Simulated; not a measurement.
# AlNi: a line through a two-coordinate scan

Aim: follow the energy of AlNi (Pm-3m, No. 221; 2 atoms in the cell) along one coordinate, amplitude of mode 6 (289 cm⁻¹), with the other held at equal normal strain along x, y and z = −0.83 %.

Method: DFT PBE, scalar-relativistic, plane waves, PAW.

11 further runs of the same task are left out: 1 for a known fault of the program, 10 set aside as unsound or not needed.

**Experimental background.**

The values below are compiled ones for bulk nickel aluminide in the ordered CsCl-type (B2) structure, space group Pm-3m. This phase exists over a range of several atomic per cent about the equiatomic composition, and its cell size and density vary with the nickel content, so the figures are not fine tests of a calculation on stoichiometric NiAl.

Measurements of the cubic cell give a = 2.881 Å [5] and, to fewer figures, 2.88 Å [6]. A third value, 2.865 Å [4], is old and clearly too small for stoichiometric NiAl; 2.881 Å also lies slightly below the modern stoichiometric value.

Density determinations give 5.85 g/cm³ [3], 5.86 g/cm³ [7] and 5.9 g/cm³ [8]. An ideal stoichiometric crystal with the usual cell would have a density of about 5.9 g/cm³.

Elastic measurements give a Young's modulus of 184 GPa at room temperature [2], and the same figure is listed for 20 °C [3]; the two entries may go back to one measurement. An elastic modulus of 293 GPa [1] is unusual, being about half as large again as the accepted polycrystalline value of roughly 190 GPa. Single crystals of NiAl are strongly anisotropic, so a calculated modulus should be averaged over orientations before it is compared with 184 GPa. Thermal softening places the room-temperature modulus somewhat below that of the static lattice.

Sources

[1] a printed reference work, on brazing of ceramics and intermetallic compounds
[2] a printed reference work, on mechanical alloying synthesis of intermetallic compounds
[3] a printed reference work, on stiffness and oxidation resistance of intermetallic compounds
[4] a printed reference work, on lattice parameters of common binary compounds
[5] a printed reference work, on crystal structures of wurtzite, nickel arsenide, caesium chloride compounds
[6] a printed reference work, on crystal lattice parameters listed by structure type
[7] a printed reference work, on refractory metal alloys and structural intermetallic compounds
[8] a printed reference work, on intermetallics and metal matrix composite materials

The runs below aren't set against these values.

**1. The starting structure**

Symmetry: Pm-3m, No. 221, cubic system. Conventional cell: a = 2.893 Å, b = 2.893 Å, c = 2.893 Å, α = 90.00°, β = 90.00°, γ = 90.00°. Al (site symmetry m-3m) is surrounded by 8 Ni at 2.51 Å. Around Ni (site symmetry m-3m) lie 8 Al at 2.51 Å.

As a file:

```xyz
2
Lattice="2.8927 0.0000 0.0000 0.0000 2.8927 0.0000 0.0000 0.0000 2.8927" Properties=species:S:1:pos:R:3 pbc="T T T"
Al    0.0000    0.0000    0.0000
Ni    1.4464    1.4464    1.4464
```

It is the result of an earlier relaxation at this level (volume 12.10 Å³/atom; gap on the mesh: none (metal)).

**2. Plan of the line**

The energy is mapped over a normal mode and a strain (zone-centre modes of the cell shown) (x along [1 0 0], y along [0 1 0], z along [0 0 1] of the conventional cell).

- amplitude of mode 6 (289 cm⁻¹), largest displacement in the unstrained cell: 11 values from −0.10 to 0.10 Å
- equal normal strain along x, y and z: 7 values from −2.50 to 2.50 %

Nothing else is relaxed (the pattern is fixed in fractional coordinates). Energies count from the relaxed high-symmetry cell. Points are written as (first, second).

The modes come from a phonon run on the reference cell, made beforehand.

The patterns, per unit of each coordinate (Å):

| atom | x1 | y1 | z1 |
| --- | --- | --- | --- |
| Al1 | 0.000 | 0.000 | 1.000 |
| Ni2 | 0.000 | 0.000 | -0.460 |

**3. Grid point (−0.10 Å, −0.83 %)**

Input file input.yaml:

```yaml
crystal:
  lattice:
    - [2.8687141731, 0.0, 0.0]
    - [0.0, 2.8687141731, 0.0]
    - [0.0, 0.0, 2.8687141731]
  atoms:
    - { symbol: Al, position: [0.0, 0.0, -0.0345694949] }
    - { symbol: Ni, position: [0.5, 0.5, 0.5158917043] }
basis:
  ecutwfc: 520.0
kpoints:
  mp_grid: { grid: [16, 16, 16] }
hamiltonian:
  xc: pbe
  pseudopotentials: { kind: paw, paw: { folder: soft_1 } }
scf:
  occupations: { method: gaussian, width: 0.15 }
output:
  forces: true
  stress: true
  eigenvalues: true
```

Launch:

```
$ dft run input.yaml --threads 2 --pin off --max-ram 4096MiB --backend cpu --events-out ev --progress --plain --runs-dir out
```

The program printed, cut to the lines that bear on the results:

```text
Warning: RAYON_NUM_THREADS=2 ignored (pool sized by the plan → 2); use --threads N
[...]
Pseudopotentials: kind: paw
Pseudopotential: Al, paw, valence charge 3, recommended cutoff 420 eV (normal), <dir>
Pseudopotential: Ni, paw, valence charge 18, recommended cutoff 420 eV (normal), <dir>
Functional definition: PBE
[...]
Crystal: 2 atoms, lattice volume = 23.608 Å³
Basis set: ecut = 520 eV, 619 PW (Γ), exchange–correlation on 48×48×48 points (8 copies of the dense FFT grid, shifted against one another)
Bands: 15, of which v1, the nominal top of the filled ones, is band 11 counted from 1 (10 counted from 0)
Symmetry: 8 space group operations
Space group: P4mm (ITA 99), of the structure as read, at distance tolerance 2.9e-5 Å
k-points: 405 of 4096 (time reversal used)
[...]
SCF iter   1: F=—  HF=-6378.887495 eV  |F-HF|=—  |Δ(HF+E_count)|=         —  Δρ=9.44e-2  dr2=1.93e0  ethr=3.10e-3  ⟨swp⟩=4.1  Hψ=27082  notcnv=0
[...]
SCF iter   8: F=-6378.472779 eV  HF=-6378.472779 eV  |F-HF|=2.28e-10  |Δ(HF+E_count)|=   5.60e-8  Δρ=1.89e-6  dr2=4.31e-10  ethr=4.76e-10  ⟨swp⟩=6.1  Hψ=27861  notcnv=0
[...]
SCF converged after 8 iterations
Free energy (F): -6378.472779 eV
[...]
E sigma→0 (E₀):  -6378.468460 eV
Entropy (-TS):   -0.008638 eV (-4.319 meV/atom)
Fermi energy:    14.085059 eV
[...]
--- Forces (eV/Å), atoms counted from 1 ---
  atom   1  Al    -0.00000000     0.00000000     0.90487144
  atom   2  Ni     0.00000000     0.00000000    -0.90486959
[...]
--- Stress (GPa, compression-positive) ---
        6.009519       0.000000       0.000000
        0.000000       6.009519       0.000000
        0.000000       0.000000       4.854350
  P = ⅓ Tr σ = 5.6245 GPa (56.245 kbar)
--- Band table (eV; the first three rows and the last of 405) ---
  k-point 0: bands = ["-89.2580", "-49.6674", "-49.6674", "-49.6570", "2.8404", "10.7601", "10.7824", "12.4997", "12.5204", "12.5204", "19.6284", "19.6284", "19.6369", "22.2401", "22.2551"]
[...]
```

Wall time 17 s (2 threads of Arm Neoverse N1, shared host); peak memory 0.48 GiB.

On the map this point reads 73 meV.

**4. Point (−0.08 Å, −0.83 %)**

Edit input.yaml of step 3 so:

```diff
@@ -6,4 +6,4 @@
   atoms:
-    - { symbol: Al, position: [0.0, 0.0, -0.0345694949] }
-    - { symbol: Ni, position: [0.5, 0.5, 0.5158917043] }
+    - { symbol: Al, position: [0.0, 0.0, -0.0276555959] }
+    - { symbol: Ni, position: [0.5, 0.5, 0.5127133634] }
 basis:
```

Launch:

```
$ dft run input.yaml --threads 2 --pin off --max-ram 4096MiB --backend cpu --events-out ev --progress --plain --runs-dir out
```

The program printed, cut to the lines that bear on the results:

```text
Warning: RAYON_NUM_THREADS=2 ignored (pool sized by the plan → 2); use --threads N
[...]
[... 4 set-up lines as earlier in the session ...]
[...]
Crystal: 2 atoms, lattice volume = 23.608 Å³
Basis set: ecut = 520 eV, 619 PW (Γ), exchange–correlation on 48×48×48 points (8 copies of the dense FFT grid, shifted against one another)
Bands: 15, of which v1, the nominal top of the filled ones, is band 11 counted from 1 (10 counted from 0)
[... 2 set-up lines as earlier in the session ...]
k-points: 405 of 4096 (time reversal used)
[...]
SCF iter   1: F=—  HF=-6378.904481 eV  |F-HF|=—  |Δ(HF+E_count)|=         —  Δρ=9.40e-2  dr2=1.91e0  ethr=3.10e-3  ⟨swp⟩=4.1  Hψ=27057  notcnv=0
[...]
SCF iter   8: F=-6378.496357 eV  HF=-6378.496357 eV  |F-HF|=2.43e-10  |Δ(HF+E_count)|=   5.62e-8  Δρ=1.85e-6  dr2=4.56e-10  ethr=4.76e-10  ⟨swp⟩=6.0  Hψ=27882  notcnv=0
[...]
SCF converged after 8 iterations
Free energy (F): -6378.496357 eV
[...]
E sigma→0 (E₀):  -6378.492031 eV
Entropy (-TS):   -0.008651 eV (-4.326 meV/atom)
Fermi energy:    14.088183 eV
[...]
--- Forces (eV/Å), atoms counted from 1 ---
  atom   1  Al    -0.00000000     0.00000000     0.72387204
  atom   2  Ni     0.00000000     0.00000000    -0.72387001
[...]
--- Stress (GPa, compression-positive) ---
        5.357297       0.000000       0.000000
        0.000000       5.357297       0.000000
        0.000000       0.000000       4.622037
  P = ⅓ Tr σ = 5.1122 GPa (51.122 kbar)
--- Band table (eV; the first three rows and the last of 405) ---
  k-point 0: bands = ["-89.2534", "-49.6611", "-49.6611", "-49.6545", "2.8397", "10.7733", "10.7875", "12.5126", "12.5258", "12.5258", "19.6266", "19.6266", "19.6321", "22.2318", "22.2416"]
[...]
```

Run time: 16 s. Hardware: 2 threads of Arm Neoverse N1, shared host; peak memory 0.48 GiB.

That is 50 meV from the zero.

**5. The run at (−0.06 Å, −0.83 %)**

Edit input.yaml of step 4 so:

```diff
@@ -6,4 +6,4 @@
   atoms:
-    - { symbol: Al, position: [0.0, 0.0, -0.0276555959] }
-    - { symbol: Ni, position: [0.5, 0.5, 0.5127133634] }
+    - { symbol: Al, position: [0.0, 0.0, -0.0207416969] }
+    - { symbol: Ni, position: [0.5, 0.5, 0.5095350226] }
 basis:
```

Launch:

```
$ dft run input.yaml --threads 2 --pin off --max-ram 4096MiB --backend cpu --events-out ev --progress --plain --runs-dir out
```

The program printed, cut to the lines that bear on the results:

```text
Warning: RAYON_NUM_THREADS=2 ignored (pool sized by the plan → 2); use --threads N
[...]
[... 4 set-up lines as earlier in the session ...]
[...]
Crystal: 2 atoms, lattice volume = 23.608 Å³
Basis set: ecut = 520 eV, 619 PW (Γ), exchange–correlation on 48×48×48 points (8 copies of the dense FFT grid, shifted against one another)
Bands: 15, of which v1, the nominal top of the filled ones, is band 11 counted from 1 (10 counted from 0)
[... 2 set-up lines as earlier in the session ...]
k-points: 405 of 4096 (time reversal used)
[...]
SCF iter   1: F=—  HF=-6378.917653 eV  |F-HF|=—  |Δ(HF+E_count)|=         —  Δρ=9.37e-2  dr2=1.90e0  ethr=3.10e-3  ⟨swp⟩=4.1  Hψ=27074  notcnv=0
[...]
SCF iter   8: F=-6378.514694 eV  HF=-6378.514694 eV  |F-HF|=2.92e-10  |Δ(HF+E_count)|=   4.87e-8  Δρ=1.78e-6  dr2=4.97e-10  ethr=4.76e-10  ⟨swp⟩=6.0  Hψ=26866  notcnv=0
[...]
SCF converged after 8 iterations
Free energy (F): -6378.514694 eV
[...]
E sigma→0 (E₀):  -6378.510362 eV
Entropy (-TS):   -0.008664 eV (-4.332 meV/atom)
Fermi energy:    14.090638 eV
[...]
--- Forces (eV/Å), atoms counted from 1 ---
  atom   1  Al    -0.00000000     0.00000000     0.54286418
  atom   2  Ni     0.00000000     0.00000000    -0.54286338
[...]
--- Stress (GPa, compression-positive) ---
        4.849718       0.000000       0.000000
        0.000000       4.849718       0.000000
        0.000000       0.000000       4.437917
  P = ⅓ Tr σ = 4.7125 GPa (47.125 kbar)
--- Band table (eV; the first three rows and the last of 405) ---
  k-point 0: bands = ["-89.2497", "-49.6563", "-49.6563", "-49.6526", "2.8391", "10.7836", "10.7915", "12.5226", "12.5300", "12.5300", "19.6251", "19.6251", "19.6283", "22.2253", "22.2309"]
[...]
```

It took 17 s on 2 threads of Arm Neoverse N1, shared host; peak memory 0.47 GiB.

On the map this point reads 31 meV.

**6. The run at (−0.04 Å, −0.83 %)**

Edit input.yaml of step 5 so:

```diff
@@ -6,4 +6,4 @@
   atoms:
-    - { symbol: Al, position: [0.0, 0.0, -0.0207416969] }
-    - { symbol: Ni, position: [0.5, 0.5, 0.5095350226] }
+    - { symbol: Al, position: [0.0, 0.0, -0.013827798] }
+    - { symbol: Ni, position: [0.5, 0.5, 0.5063566817] }
 basis:
```

Launch:

```
$ dft run input.yaml --threads 2 --pin off --max-ram 4096MiB --backend cpu --events-out ev --progress --plain --runs-dir out
```

The program printed, cut to the lines that bear on the results:

```text
[...]
SCF converged after 8 iterations
Free energy (F): -6378.527791 eV
[...]
E sigma→0 (E₀):  -6378.523454 eV
Entropy (-TS):   -0.008674 eV (-4.337 meV/atom)
Fermi energy:    14.092408 eV
[...]
--- Forces (eV/Å), atoms counted from 1 ---
  atom   1  Al    -0.00000000     0.00000000     0.36188075
  atom   2  Ni     0.00000000     0.00000000    -0.36188013
[...]
--- Stress (GPa, compression-positive) ---
        4.487007       0.000000       0.000000
        0.000000       4.487007       0.000000
        0.000000       0.000000       4.304554
  P = ⅓ Tr σ = 4.4262 GPa (44.262 kbar)
--- Band table (eV; the first three rows and the last of 405) ---
  k-point 0: bands = ["-89.2471", "-49.6528", "-49.6528", "-49.6511", "2.8387", "10.7909", "10.7944", "12.5297", "12.5331", "12.5331", "19.6241", "19.6241", "19.6255", "22.2207", "22.2232"]
[...]
```

Run time: 17 s. Hardware: 2 threads of Arm Neoverse N1, shared host; peak memory 0.48 GiB.

Energy on the map's scale: 18 meV.

**7. Variant: dispersion d4, occupations.width 0.3**

Edit input.yaml of step 6 so:

```diff
@@ -15,7 +15,8 @@
   pseudopotentials: { kind: paw, paw: { folder: soft_1 } }
+  dispersion: d4
 scf:
-  occupations: { method: gaussian, width: 0.15 }
+  occupations: { method: gaussian, width: 0.3 }
 output:
   forces: true
+  eigenvalues: true
   stress: true
-  eigenvalues: true
```

Launch:

```
$ dft run input.yaml --threads 2 --pin off --max-ram 4096MiB --backend cpu --events-out ev --progress --plain --runs-dir out
```

The program printed, cut to the lines that bear on the results:

```text
Warning: RAYON_NUM_THREADS=2 ignored (pool sized by the plan → 2); use --threads N
[...]
[... 4 set-up lines as earlier in the session ...]
[...]
Crystal: 2 atoms, lattice volume = 23.608 Å³
Basis set: ecut = 520 eV, 619 PW (Γ), exchange–correlation on 48×48×48 points (8 copies of the dense FFT grid, shifted against one another)
Bands: 15, of which v1, the nominal top of the filled ones, is band 11 counted from 1 (10 counted from 0)
[... 2 set-up lines as earlier in the session ...]
k-points: 405 of 4096 (time reversal used)
[...]
SCF iter   1: F=—  HF=-6379.829584 eV  |F-HF|=—  |Δ(HF+E_count)|=         —  Δρ=9.29e-2  dr2=1.87e0  ethr=3.10e-3  ⟨swp⟩=4.0  Hψ=26970  notcnv=0
[...]
SCF iter   8: F=-6379.433860 eV  HF=-6379.433860 eV  |F-HF|=2.77e-10  |Δ(HF+E_count)|=   3.47e-8  Δρ=1.64e-6  dr2=4.72e-10  ethr=4.76e-10  ⟨swp⟩=5.5  Hψ=26670  notcnv=0
[...]
SCF converged after 8 iterations
Free energy (F): -6379.433860 eV
[...]
E sigma→0 (E₀):  -6379.415223 eV
Entropy (-TS):   -0.037275 eV (-18.638 meV/atom)
Fermi energy:    14.102565 eV
[...]
--- Forces (eV/Å), atoms counted from 1 ---
  atom   1  Al    -0.00000000     0.00000000     0.36056488
  atom   2  Ni     0.00000000     0.00000000    -0.36056435
[...]
--- Stress (GPa, compression-positive) ---
       -1.070619       0.000000       0.000000
        0.000000      -1.070619       0.000000
        0.000000       0.000000      -1.257955
  P = ⅓ Tr σ = -1.1331 GPa (-11.331 kbar)
--- Band table (eV; the first three rows and the last of 405) ---
  k-point 0: bands = ["-89.2564", "-49.6618", "-49.6618", "-49.6602", "2.8389", "10.7846", "10.7881", "12.5222", "12.5254", "12.5254", "19.6244", "19.6244", "19.6259", "22.2196", "22.2221"]
[...]
```

Wall time 17 s (2 threads of Arm Neoverse N1, shared host); peak memory 0.47 GiB.

| run | ending | energy change | pressure (GPa) | gap (eV) | force (eV/Å) | cycles | time |
| --- | --- | --- | --- | --- | --- | --- | --- |
| step 6 | converged | 0 | 4.4 | 0.00 | 0.36 | 8 | 17 s |
| variant | converged | -445.9 meV/atom (σ→0) (offset of the dispersion model) | -1.1 | 0.00 | 0.36 | 8 | 17 s |

Changing the dispersion term and smearing moves the energy by -445.9 meV/atom (σ→0 values), and the pressure goes from 4.4 to -1.1 GPa.

**8. The run at (−0.02 Å, −0.83 %)**

Edit input.yaml of step 6 so:

```diff
@@ -6,4 +6,4 @@
   atoms:
-    - { symbol: Al, position: [0.0, 0.0, -0.013827798] }
-    - { symbol: Ni, position: [0.5, 0.5, 0.5063566817] }
+    - { symbol: Al, position: [0.0, 0.0, -0.006913899] }
+    - { symbol: Ni, position: [0.5, 0.5, 0.5031783409] }
 basis:
```

Launch:

```
$ dft run input.yaml --threads 2 --pin off --max-ram 4096MiB --backend cpu --events-out ev --progress --plain --runs-dir out
```

The program printed, cut to the lines that bear on the results:

```text
[...]
SCF converged after 8 iterations
Free energy (F): -6378.535649 eV
[...]
E sigma→0 (E₀):  -6378.531309 eV
Entropy (-TS):   -0.008680 eV (-4.340 meV/atom)
Fermi energy:    14.093473 eV
[...]
--- Forces (eV/Å), atoms counted from 1 ---
  atom   1  Al    -0.00000000     0.00000000     0.18093050
  atom   2  Ni     0.00000000     0.00000000    -0.18093059
[...]
--- Stress (GPa, compression-positive) ---
        4.269371       0.000000       0.000000
        0.000000       4.269371       0.000000
        0.000000       0.000000       4.223843
  P = ⅓ Tr σ = 4.2542 GPa (42.542 kbar)
--- Band table (eV; the first three rows and the last of 405) ---
  k-point 0: bands = ["-89.2456", "-49.6507", "-49.6507", "-49.6503", "2.8385", "10.7953", "10.7962", "12.5341", "12.5349", "12.5349", "19.6235", "19.6235", "19.6238", "22.2179", "22.2186"]
[...]
```

It took 16 s on 2 threads of Arm Neoverse N1, shared host; peak memory 0.48 GiB.

Energy on the map's scale: 10 meV.

**9. Grid point (0.00 Å, −0.83 %)**

Edit input.yaml of step 8 so:

```diff
@@ -6,4 +6,4 @@
   atoms:
-    - { symbol: Al, position: [0.0, 0.0, -0.006913899] }
-    - { symbol: Ni, position: [0.5, 0.5, 0.5031783409] }
+    - { symbol: Al, position: [0.0, 0.0, 0.0] }
+    - { symbol: Ni, position: [0.5, 0.5, 0.5] }
 basis:
```

Launch:

```
$ dft run input.yaml --threads 2 --pin off --max-ram 4096MiB --backend cpu --events-out ev --progress --plain --runs-dir out
```

The program printed, cut to the lines that bear on the results:

```text
Warning: RAYON_NUM_THREADS=2 ignored (pool sized by the plan → 2); use --threads N
[...]
[... 4 set-up lines as earlier in the session ...]
[...]
Crystal: 2 atoms, lattice volume = 23.608 Å³
Basis set: ecut = 520 eV, 619 PW (Γ), exchange–correlation on 48×48×48 points (8 copies of the dense FFT grid, shifted against one another)
Bands: 15, of which v1, the nominal top of the filled ones, is band 11 counted from 1 (10 counted from 0)
Symmetry: 48 space group operations
Space group: Pm-3m (ITA 221), of the structure as read, at distance tolerance 2.9e-5 Å
k-points: 165 of 4096
[...]
SCF iter   1: F=—  HF=-6378.934533 eV  |F-HF|=—  |Δ(HF+E_count)|=         —  Δρ=9.33e-2  dr2=1.88e0  ethr=3.10e-3  ⟨swp⟩=4.2  Hψ=11067  notcnv=0
[...]
SCF iter   7: F=-6378.538268 eV  HF=-6378.538268 eV  |F-HF|=4.61e-8  |Δ(HF+E_count)|=   5.27e-7  Δρ=1.52e-5  dr2=3.56e-8  ethr=4.76e-10  ⟨swp⟩=5.4  Hψ=10988  notcnv=0
[...]
SCF converged after 7 iterations
Free energy (F): -6378.538268 eV
[...]
E sigma→0 (E₀):  -6378.533927 eV
Entropy (-TS):   -0.008682 eV (-4.341 meV/atom)
Fermi energy:    14.093739 eV
[...]
--- Forces (eV/Å), atoms counted from 1 ---
  atom   1  Al    -0.00000000     0.00000000     0.00000000
  atom   2  Ni     0.00000000    -0.00000000    -0.00000000
[...]
--- Stress (GPa, compression-positive) ---
        4.197995      -0.000000      -0.000000
        0.000000       4.197995       0.000000
        0.000000       0.000000       4.197995
  P = ⅓ Tr σ = 4.1980 GPa (41.980 kbar)
--- Band table (eV; the first three rows and the last of 165) ---
  k-point 0: bands = ["-89.2452", "-49.6502", "-49.6502", "-49.6502", "2.8384", "10.7967", "10.7967", "12.5353", "12.5353", "12.5353", "19.6232", "19.6232", "19.6232", "22.2170", "22.2170"]
[...]
```

Wall time 4.2 s (2 threads of Arm Neoverse N1, shared host); peak memory 0.34 GiB.

Energy on the map's scale: 8 meV.

**10. Results**

| amplitude of mode 6 (289 cm⁻¹), largest displacement in the unstrained cell (Å) | step | energy (meV) | slope (meV per Å) | pressure (GPa) | largest force on an atom (eV/Å) |
| --- | --- | --- | --- | --- | --- |
| −0.10 | 3 | 73 | −1310 | 5.62 | 0.91 |
| −0.08 | 4 | 50 | −1048 | 5.11 | 0.72 |
| −0.06 | 5 | 31 | −786 | 4.71 | 0.54 |
| −0.04 | 6 | 18 | −524 | 4.43 | 0.36 |
| −0.02 | 8 | 10 | −262 | 4.25 | 0.18 |
| 0.00 | 9 | 8 | 0 | 4.20 | 0.00 |
| 0.02 | – | 10 | 262 | 4.25 | 0.18 |
| 0.04 | – | 18 | 524 | 4.43 | 0.36 |
| 0.06 | – | 31 | 786 | 4.71 | 0.54 |
| 0.08 | – | 50 | 1048 | 5.11 | 0.72 |
| 0.10 | – | 73 | 1310 | 5.62 | 0.91 |

Energies count from the relaxed high-symmetry cell. Rows without a step come from runs not printed here or follow by symmetry. Slopes come from the forces (and the stress, where the cell changes), not from differences of energies.

| run | outcome |
| --- | --- |
| step 7, run with dispersion d4, occupations.width 0.3 (against step 6) | -445.9 meV/atom; the pressure goes from 4.4 to -1.1 GPa |

In words: The lowest point of the line is at 0.00 Å, 8 meV from the zero. Energies and slopes round the minimum, fitted together, put the minimum at 0.000 Å, with a curvature of about 13000 meV per Å². The highest point computed, at −0.10 Å, lies 65 meV above the lowest. This is one cut through a surface in two coordinates; the map's lowest point lies off it. Spin polarisation is off in the runs that give these values; a magnetic solution could lie lower.
